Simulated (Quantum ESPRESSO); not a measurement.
Crystal: TiAs.

```xyz
2
Lattice="0.0000 2.8816 2.8816 2.8816 0.0000 2.8816 2.8816 2.8816 0.0000" Properties=species:S:1:pos:R:3 pbc="T T T"
Ti    0.0000    0.0000    0.0000
As    4.3224    4.3224    4.3224
```

The cell was built by a generator and needn't be a form met in nature.

Base run:

* Program: Quantum ESPRESSO 7.5
* Functional: PBE
* Potentials or basis: SSSP 1.3 efficiency PBE
* Cutoff: 748 eV
* Density cutoff: 5987 eV
* k mesh: 8 × 8 × 8
* Occupations: fermi-dirac, width 0.05 eV
* Spin: no spin polarisation
* Hubbard terms: Ti d U = 6 eV

Its results: band gap on the k mesh none (metal or under the smearing width); pressure 4.7 GPa.

**Question.** After a change of settings the same cell gave: band gap on the k mesh none (metal or under the smearing width); pressure 2.3 GPa. Which change was it?
A. hubbard terms from Ti d U = 6 eV to Ti d U = 1 eV
B. hubbard terms from Ti d U = 6 eV to none
C. potentials or basis from SSSP 1.3 efficiency PBE to PseudoDojo 0.4.1 SR PBE standard; cutoff from 748 eV to 1143 eV; density cutoff from 5987 eV to 4572 eV; hubbard terms from Ti d U = 6 eV to none; hubbard projectors from ortho-atomic to none; valence electrons from 17 to 27
D. hubbard terms from Ti d U = 6 eV to Ti d U = 3 eV

**Answer.** D.

Caveats: U without spin polarisation on a metal has little footing; the U is typed as a test and isn't derived for this compound.

Not every run made on this cell is shown here.

Wall time of the runs with 2 atoms in the input: PBE single point, 23 s on one thread of Arm Neoverse V1; PBE+U single point (7 runs), 33 to 45 s each on one thread of Arm Neoverse V1; PBE band structure, 2 min on one thread of Arm Neoverse V2. The times give a sense of scale, and aren't a controlled comparison. The hosts were shared with other jobs, which can slow a run.
